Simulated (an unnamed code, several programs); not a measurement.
MgTe (rocksalt), relaxed with PBE in the unnamed code (plane waves, PAW): it is cubic, Fm-3m (No. 225); a = 5.976 Å in the conventional setting, 26.67 Å³ an atom. Around Mg lie 6 Te at 2.99 Å; around Te lie 6 Mg at 2.99 Å. The cell was then scaled with its shape and fractional coordinates held. Values at 0 K without nuclear motion; spin polarisation is off, and the phase may be a hypothetical one.

| V (Å³/atom) | E (meV/atom) |
| --- | --- |
| 25.074 | 15.73 |
| 26.675 | 0.00 |
| 27.475 | 3.15 |
| 28.275 | 12.25 |

Task: Pass a cubic E = c₀ + c₁u + c₂u² + c₃u³, with u = V − 26.875 Å³, through these points.

Result: c₀ = 0.17, c₁ = +1.929, c₂ = 5.258, c₃ = -0.3385 (meV and Å³).

Task: Where is the minimum, and what bulk modulus follows?

Result: dE/du = 0 at u = -0.180, so V₀ = 26.69 Å³. B = V₀ d²E/dV² = 26.69 × (2c₂ + 6c₃u) = 26.69 × 10.882 = 290 meV/Å³, and 1 meV/Å³ is 0.16022 GPa: 47 GPa. A third-order Birch-Murnaghan fit to all five points gives 26.69 Å³ and 46 GPa.

Task: Predict the energy and the pressure at the withheld volume, 25.875 Å³.

Result: With u = -1.000: E ≈ 3.84 meV and P = −dE/dV ≈ +1.54 GPa. The run gives 3.80 meV and, from its stress, +1.53 GPa.

Run times: 5 of the runs behind this (PBE single point; inputs of 2 atoms) needed 1.1 s of wall time each, on 2 threads of Arm Neoverse N1. Launch command: `dft run input.yaml --threads 2 --pin off --max-ram 2764MiB --backend cpu --events-out ev --progress --plain --runs-dir out`. The hosts were shared, and the unnamed code was a development build.
